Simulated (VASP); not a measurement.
**LaAs in VASP: one cell, several levels of theory**

Aim: gap, levels, forces and stress of LaAs built on the zincblende prototype, under +3.3 % biaxial strain in x and y, z held at fixed geometry. Runs: PBE, r2SCAN. This is a trial cell built on a prototype, not taken from a measured structure, and it needn't be the compound's ground state.

The runs shown are made with VASP 6.6.1. PAW datasets, plane waves. (Calculated; spin-unpolarised; the phase may be known or hypothetical.)

### Step 1. The cell

The cell comes from an earlier relaxation with r2SCAN in another program, then strained, with the atoms relaxed again.

Space group I-4m2 (No. 119), tetragonal; conventional cell a = 4.966 Å, c = 6.800 Å, 41.92 Å³ an atom. Around La lie 4 As at 3.01 Å; around As lie 4 La at 3.01 Å.

Coordinates:

```xyz
2
Lattice="0.0000 3.5113 3.4001 3.5113 0.0000 3.4001 3.5113 3.5113 0.0000" Properties=species:S:1:pos:R:3 pbc="T T T"
La    0.0000    0.0000    0.0000
As    1.7557    1.7557    1.7001
```

### Step 2. Single point with PBE

Contents of INCAR:

```
ENCUT = 520.000000
SIGMA = 0.020000
EDIFF = 1.00e-07
GGA = PE
PREC = Accurate
IBRION = -1
ISIF = 2
ISMEAR = -1
NBANDS = 15
NELM = 120
NSW = 0
LASPH = .TRUE.
LCHARG = .TRUE.
LELF = .TRUE.
LWAVE = .FALSE.
LREAL = .FALSE.
```

Contents of KPOINTS:

```
KPOINTS created by Atomic Simulation Environment
0
Gamma
6 6 6
0 0 0
```

Contents of KPOINTS_OPT:

```
special points
7
Reciprocal
0.0000000000 0.0000000000 0.0000000000 1
-0.5000000000 -0.5000000000 0.0000000000 1
-0.3750000000 -0.3750000000 0.2500000000 1
-0.3750000000 0.0000000000 0.3750000000 1
0.0000000000 0.0000000000 0.5000000000 1
-0.5000000000 -0.2500000000 0.2500000000 1
0.2500000000 -0.2500000000 -0.5000000000 1
```

Contents of POSCAR:

```
La As
 1.0000000000000000
     0.0000000000000000    3.5113158623000000    3.4001315603000002
     3.5113158623000000    0.0000000000000000    3.4001315603000002
     3.5113158623000000    3.5113158623000000    0.0000000000000000
 La  As
   1   1
Cartesian
  0.0000000000000000  0.0000000000000000  0.0000000000000000
  1.7556579311500005  1.7556579311500005  1.7000657801500001
```

The run uses the recommended PBE PAW datasets (16 valence electrons a neutral cell).

Command:

```console
$ mpirun -np 1 vasp_std
```

Printed to the terminal (iteration lines stand in OSZICAR):

```text
POSCAR found type information on POSCAR LaAs
 POSCAR found :  2 types and       2 ions
 LDA part: xc-table for (Slater+PW92), standard interpolation
 POSCAR, INCAR and KPOINTS ok, starting setup
 FFT: planning ... GRIDC
 FFT: planning ... GRID_SOFT
 FFT: planning ... GRID
 WAVECAR not read
 entering main loop
 Start KPOINTS_OPT (optional k-point list driver)
k-point batch [1-7\7]
```

OSZICAR:

```text
N       E                     dE             d eps       ncg     rms          rms(c)
DAV:   1     0.144626518399E+03    0.14463E+03   -0.54850E+03   900   0.119E+03
DAV:   2     0.505457672299E+01   -0.13957E+03   -0.12740E+03  1214   0.176E+02
DAV:   3    -0.116183612777E+02   -0.16673E+02   -0.16388E+02  1273   0.109E+02
DAV:   4    -0.123452620778E+02   -0.72690E+00   -0.72498E+00  1688   0.179E+01
DAV:   5    -0.123790302309E+02   -0.33768E-01   -0.33755E-01  1193   0.360E+00    0.378E+00
DAV:   6    -0.117254633407E+02    0.65357E+00   -0.21502E+00  1532   0.577E+00    0.210E+00
DAV:   7    -0.116761866886E+02    0.49277E-01   -0.30056E-01  1590   0.282E+00    0.102E+00
DAV:   8    -0.116889590607E+02   -0.12772E-01   -0.64412E-02  1624   0.229E+00    0.340E-01
DAV:   9    -0.116915583554E+02   -0.25993E-02   -0.23322E-02  1792   0.147E+00    0.163E-01
DAV:  10    -0.116908740636E+02    0.68429E-03   -0.36321E-03  1428   0.396E-01    0.837E-02
DAV:  11    -0.116910682231E+02   -0.19416E-03   -0.83293E-04  1590   0.196E-01    0.136E-02
DAV:  12    -0.116910797039E+02   -0.11481E-04   -0.83782E-05  1450   0.699E-02    0.594E-03
DAV:  13    -0.116910849807E+02   -0.52768E-05   -0.10685E-05  1166   0.165E-02    0.217E-03
DAV:  14    -0.116910853178E+02   -0.33702E-06   -0.10183E-06  1562   0.606E-03    0.674E-04
DAV:  15    -0.116910853709E+02   -0.53187E-07   -0.91474E-08  1141   0.224E-03
   1 F= -.11691085E+02 E0= -.11691085E+02  d E =-.206045E-12
       N       E                     dE             ncg
DAV:   1     0.879532243125E+03   -0.27366E+04      210
DAV:   2    -0.643860034662E+02   -0.94392E+03      266
DAV:   3    -0.185446233763E+03   -0.12106E+03      272
DAV:   4    -0.192142553370E+03   -0.66963E+01      392
DAV:   5    -0.192274505904E+03   -0.13195E+00      274
DAV:   6    -0.192290361737E+03   -0.15856E-01      391
DAV:   7    -0.192290716151E+03   -0.35441E-03      260
DAV:   8    -0.192290771381E+03   -0.55230E-04      406
DAV:   9    -0.192290772511E+03   -0.11303E-05      273
DAV:  10    -0.192290772648E+03   -0.13725E-06      328
DAV:  11    -0.192290772656E+03   -0.72905E-08      217
```

The lines after F= are the extra pass for the points of KPOINTS_OPT, at fixed density; their E is not a total energy.

From OUTCAR:

```text
k-points           NKPTS =     30   k-points in BZ     NKDIM =     30   number of bands    NBANDS=     15

   NELECT =      16.0000    total number of electrons

   dimension x,y,z NGX =    36 NGY =   36 NGZ =   40
   dimension x,y,z NGXF=    72 NGYF=   72 NGZF=   80

  energy-cutoff  :      520.00
  volume of cell :       83.84
      direct lattice vectors                 reciprocal lattice vectors
     0.000000000  3.511315862  3.400131560    -0.142396759  0.142396759  0.147053133
     3.511315862  0.000000000  3.400131560     0.142396759 -0.142396759  0.147053133
     3.511315862  3.511315862  0.000000000     0.142396759  0.142396759 -0.147053133

 k-points in reciprocal lattice and weights: KPOINTS created by Atomic Simulation Env
   0.00000000  0.00000000  0.00000000       0.005
   0.16666667 -0.00000000  0.00000000       0.037
   0.33333333 -0.00000000  0.00000000       0.037
   0.50000000 -0.00000000  0.00000000       0.019
   0.16666667  0.16666667  0.00000000       0.009
   0.33333333  0.16666667  0.00000000       0.037
   0.50000000  0.16666667  0.00000000       0.037
  -0.33333333  0.16666667  0.00000000       0.037
[... 22 more k-points ...]

 E-fermi :   3.3356

 k-point     1 :       0.0000    0.0000    0.0000
  band No.  band energies     occupation
      1     -29.5038      2.00000
      2     -13.1492      2.00000
      3     -13.1428      2.00000
      4     -13.1428      2.00000
      5      -6.0760      2.00000
      6       1.7578      2.00000
      7       1.7578      2.00000
      8       1.7976      2.00000
      9       4.3006      0.00000
     10       5.2157      0.00000
     11       5.2157      0.00000
     12       5.2309      0.00000
     13       5.3354      0.00000
     14       5.3354      0.00000
     15       5.3403      0.00000

 k-point     2 :       0.1667   -0.0000    0.0000
  band No.  band energies     occupation
      1     -29.5019      2.00000
      2     -13.1946      2.00000
      3     -13.1518      2.00000
      4     -13.1492      2.00000
      5      -5.9694      2.00000
      6       1.5842      2.00000
      7       1.8473      2.00000
      8       1.8859      2.00000
      9       4.6991      0.00000
     10       5.1601      0.00000
     11       5.1927      0.00000
     12       5.2115      0.00000
     13       5.3028      0.00000
     14       5.3103      0.00000
     15       5.3382      0.00000

 k-point     3 :       0.3333   -0.0000    0.0000
  band No.  band energies     occupation
      1     -29.4981      2.00000
      2     -13.2895      2.00000
      3     -13.1619      2.00000
      4     -13.1618      2.00000
      5      -5.7680      2.00000
      6       1.5417      2.00000
      7       2.0027      2.00000
      8       2.0696      2.00000
      9       4.9644      0.00000
     10       5.1126      0.00000
     11       5.1432      0.00000
     12       5.1829      0.00000
     13       5.3010      0.00000
     14       5.3037      0.00000
     15       5.3405      0.00000

 k-point     4 :       0.5000   -0.0000    0.0000
  band No.  band energies     occupation
      1     -29.4962      2.00000
      2     -13.3354      2.00000
      3     -13.1682      2.00000
      4     -13.1668      2.00000
      5      -5.6740      2.00000
      6       1.6704      2.00000
      7       2.0643      2.00000
      8       2.1467      2.00000
      9       4.9824      0.00000
     10       5.1204      0.00000
     11       5.1276      0.00000
     12       5.1434      0.00000
     13       5.3071      0.00000
     14       5.3096      0.00000
     15       5.3416      0.00000

 k-point     5 :       0.1667    0.1667    0.0000
  band No.  band energies     occupation
      1     -29.5012      2.00000
      2     -13.2017      2.00000
      3     -13.1579      2.00000
      4     -13.1579      2.00000
      5      -5.9353      2.00000
      6       1.4482      2.00000
      7       1.9416      2.00000
      8       1.9416      2.00000
      9       4.7906      0.00000
     10       5.0463      0.00000
     11       5.2391      0.00000
     12       5.2391      0.00000
     13       5.2417      0.00000
     14       5.3490      0.00000
     15       5.3490      0.00000

 k-point     6 :       0.3333    0.1667    0.0000
  band No.  band energies     occupation
      1     -29.4979      2.00000
      2     -13.2720      2.00000
      3     -13.1727      2.00000
      4     -13.1717      2.00000
      5      -5.7674      2.00000
      6       1.3670      2.00000
      7       2.1093      2.00000
      8       2.1331      2.00000
      9       4.7966      0.00000
     10       5.0823      0.00000
     11       5.1757      0.00000
     12       5.2356      0.00000
     13       5.2712      0.00000
     14       5.3304      0.00000
     15       5.3576      0.00000

 k-point     7 :       0.5000    0.1667    0.0000
  band No.  band energies     occupation
      1     -29.4954      2.00000
      2     -13.3247      2.00000
      3     -13.1906      2.00000
      4     -13.1769      2.00000
      5      -5.6391      2.00000
      6       1.6331      2.00000
      7       2.1102      2.00000
      8       2.2153      2.00000
      9       4.8095      0.00000
     10       5.1202      0.00000
     11       5.1378      0.00000
     12       5.1962      0.00000
     13       5.2909      0.00000
     14       5.3174      0.00000
     15       5.3611      0.00000

 k-point     8 :      -0.3333    0.1667    0.0000
  band No.  band energies     occupation
      1     -29.4962      2.00000
      2     -13.3066      2.00000
      3     -13.1966      2.00000
      4     -13.1683      2.00000
      5      -5.6679      2.00000
      6       1.6949      2.00000
      7       2.0299      2.00000
      8       2.1337      2.00000
      9       4.8856      0.00000
     10       5.0543      0.00000
     11       5.1456      0.00000
     12       5.1973      0.00000
     13       5.3019      0.00000
     14       5.3021      0.00000
     15       5.3693      0.00000

[... the tables of k-points 9 to 30 left out ...]

  Total       -1.2301308     -1.2301308     -1.1275678      0.0000000      0.0000000     -0.0000000
  in kB      -23.5069544    -23.5069544    -21.5470454      0.0000000      0.0000000     -0.0000000
  external PRESSURE =     -22.8536514 kB  Pullay stress =       0.0000000 kB

 POSITION                                       TOTAL-FORCE (eV/Angst)
 -----------------------------------------------------------------------------------
      0.00000      0.00000      0.00000         0.000000      0.000000      0.000000
      1.75566      1.75566      1.70007        -0.000000     -0.000000     -0.000000
 -----------------------------------------------------------------------------------
    total drift:                                0.000001      0.000001      0.000001

  FREE ENERGIE OF THE ION-ELECTRON SYSTEM (eV)
  ---------------------------------------------------
  free  energy   TOTEN  =       -11.6910853709 eV

  energy  without entropy=      -11.6910853709  energy(sigma->0) =      -11.69108537
```

Run time: 69 s. Hardware: 1 MPI rank of Intel Xeon Platinum 8488C, shared host; peak memory 0.25 GiB.

The levels at the points of KPOINTS_OPT are read from vasprun.xml.

Band energies at the special points (eV, zero at the top of v, the last band that the electrons fill by count):

```tsv
point	v−1	v	c	c+1
Γ	-1.07	-1.03	1.47	2.38
X	-0.10	-0.10	1.56	2.28
U	-0.44	-0.31	1.49	2.30
K	-0.42	-0.26	1.47	2.30
L	-0.77	-0.68	2.15	2.29
W	-0.95	-0.07	1.45	2.29
```

Gap with PBE: 1.41 eV, direct ((0.25, -0.25, -0.50)). The pressure is -2.29 GPa; the forces vanish within 0.01 eV/Å.

The maps below are laid out on this run's own conventional cell (a, b, c = 4.966, 4.966, 6.800 Å).

Density in a lattice plane of the grid's cell (edges 4.97 and 6.80 Å, at 0.000 of the third edge), which holds La and As.

Values in e/Å³, 12 rows by 8 columns:
```
 1.74  1.25  0.29  0.26  0.33  0.26  0.29  1.25
 0.45  0.27  0.28  0.59  0.52  0.59  0.28  0.27
 0.05  0.08  0.28  0.55 -0.29  0.55  0.28  0.08
 0.02  0.05  0.18  0.54  0.52  0.54  0.18  0.05
 0.01  0.02  0.08  0.22  0.33  0.22  0.08  0.02
 0.01  0.01  0.03  0.07  0.09  0.07  0.03  0.01
 0.01  0.01  0.02  0.02  0.03  0.02  0.02  0.01
 0.02  0.02  0.01  0.01  0.01  0.01  0.01  0.02
 0.05  0.04  0.02  0.01  0.01  0.01  0.02  0.04
 0.45  0.23  0.05  0.01  0.01  0.01  0.05  0.23
 1.74  1.33  0.18  0.03  0.03  0.03  0.18  1.33
-0.29  1.67  0.34  0.09  0.09  0.09  0.34  1.67
```
Columns run along the first of these edges and rows up along the second, over one cell in 8 and 12 even steps from the bottom left corner. Atoms in the plane (fractional): La at (0.00, 0.00), As at (0.50, 0.75).

ELF in the same plane.

Ten even steps from '0' (0.02) to '9' (0.89):
```
689852478887425898
998634799999743689
875336999899963357
211268987678986211
001489985358998410
002689987678998620
002578999899987520
001467899999876410
000246788888764200
000013567776531000
000001234443210000
000000001110000000
000000000000000000
000000000000000000
000000000000000000
221000000000000012
887520000000002578
999951001110015999
689972013431027998
259972136763127995
```
Columns run along the first of these edges and rows up along the second, over one cell in 18 and 20 even steps from the bottom left corner. Atoms in the plane (fractional): La at (0.00, 0.00), As at (0.50, 0.75).

Both are smooth fields of the valence electrons: close to the nuclei they are not physical.

The highest ELF values outside the cores: 0.85 in the shell around As, 0.9 Å from As.

[end of part 1 of 2]
